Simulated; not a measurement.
A crystal relaxed with r2SCAN in a PAW code has space group P2_1/m (No. 11) and a = 5.663 Å, b = 3.669 Å, c = 6.559 Å, β = 99.6°.

```tsv
atom	site	x	y	z
Ge	2e	0.2186	0.7500	0.8244
O	2e	0.3693	0.7500	0.0805
O	2e	0.1225	0.2500	0.8311
Xx	2e	0.2359	0.7500	0.3331
O	2e	0.4077	0.7500	0.6291
O	2e	0.0876	0.2500	0.3562
```

The r2SCAN gap is indirect, 1.85 eV (A–E (0.82 of the way from A) to Γ), below the direct gap of 1.99 eV at Γ. With HSE06 the valence top lies at A–E (0.82 of the way from A) and the conduction bottom at Γ, 2.92 eV higher; the smallest vertical gap, at Γ, is 3.09 eV. Meshes: r2SCAN 6×8×4, HSE06 4×4×2. r2SCAN's ε∞ is a tensor with principal values 4.0, 4.4, 4.4.

Q: Which element is Xx?
A. Hf
B. C
C. Ti
D. Sn

A: D. Xx is Sn: a 12-atom cell of SnGeO₄ built on tetragonal HfO2 (relaxed group P2_1/m) (it has left that coordination). Ge is surrounded by 5 O at 1.75–1.93 Å; O is surrounded by 1 Ge at 1.75 Å and 1 Sn at 1.93 Å; O is surrounded by 2 Ge at 1.92 Å and 1 Sn at 2.13 Å; Sn is surrounded by 5 O at 1.93–2.13 Å; O is surrounded by 1 Ge at 1.80 Å and 1 Sn at 2.02 Å; O is surrounded by 1 Ge at 1.93 Å and 2 Sn at 2.03 Å.

Simulation only: spin-unpolarised, and no claim that this is the phase found in nature.

The runs are scalar-relativistic, without spin-orbit coupling.

Where an edge lies off the special points, it is a point of the mesh or the k point where a search put PBE's edge or least direct gap, reused for the other functionals, whose own edges may lie a little apart.

The meshes of the hybrids are coarse, so their gaps aren't converged to the digits shown.

For a response run the program warns that the ground state's bands aren't all converged, so ε∞ carries an extra error.

Timing: 7 timed runs behind this (inputs of 12 atoms) took 10 s to 2.5 min of wall time each (median 58 s), on one NVIDIA H100 GPU, with 2 threads of AMD EPYC 7R13 (Zen 3). For example: r2SCAN single point, 10 s; PBE band structure, 21 s; r2SCAN relaxation, 40 s; HSE06 single point, 64 s; PBE relaxation, 2.5 min. The times give a sense of scale, and aren't a controlled comparison. The hosts were shared, so the times are rough. The program was a development build.
